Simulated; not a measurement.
Is this V3MoS8 structure stable?

The cell was found from a structure generator's guess, not taken from experiment.

Level of theory: DFT PBE, scalar-relativistic, plane waves, PAW. The final run on the 12-atom cell used 420 eV, a Γ-centred 6×6×6 mesh, 0.10 eV smearing and collinear spin.

```
V Mo S
1.0
     3.17822    1.83494    6.67731
    -3.17822    1.83494    6.67731
     0.00000   -3.66989    6.67731
V Mo S
3 1 8
Cartesian
  1.5806 0.9126 3.3339
  -1.5806 0.9126 3.3339
  0.0000 -1.8252 3.3339
  0.0000 0.0000 10.0119
  1.6174 0.9338 11.5204
  -1.6174 0.9338 11.5204
  0.0000 0.0000 18.1555
  0.0000 -1.8676 11.5204
  1.6172 0.9337 8.5030
  -1.6172 0.9337 8.5030
  0.0000 0.0000 15.2216
  0.0000 -1.8674 8.5030
```

The zero of energy is the elements' standard structures at the same level; no fitted shifts are applied.

Question: These tests were run: energy against the elements; phonons at Γ. What do they show?

Answer:

| test | result |
| --- | --- |
| energy against the elements | −0.87 eV/atom |
| phonons at Γ | lowest optical mode 127 cm⁻¹ |

It fails none of these tests. Other phases of the system weren't compared here, so this isn't yet thermodynamic stability. Phonons away from Γ weren't computed.

Weakly bound directions are ill-defined at this level, which has no dispersion term. No Hubbard U is applied to the 3d shell of V. The reference form of S is held partly by dispersion forces, which this level lacks. The magnetic state reached may not be the lowest. The run for the phonons used a 6×6×6 k mesh and Gaussian smearing of 0.20 eV. The cell carries site moments V 0.2 (×3) μB.

Wall times, where recorded: PBE single point (12 atoms), 19 s; PBE cell relaxation (2 runs, 12 atoms), 80 s to 5.8 min each; PBE phonon run, 15 min. They ran on 4 threads of Intel Xeon at 2.7 GHz. Launch command: `dft run input.yaml --threads 4 --pin off --max-ram 8192MiB --backend cpu --events-out ev --progress --plain --runs-dir out`. Each time covers all that its run computed. The hosts were shared with other jobs. The program was a development build.
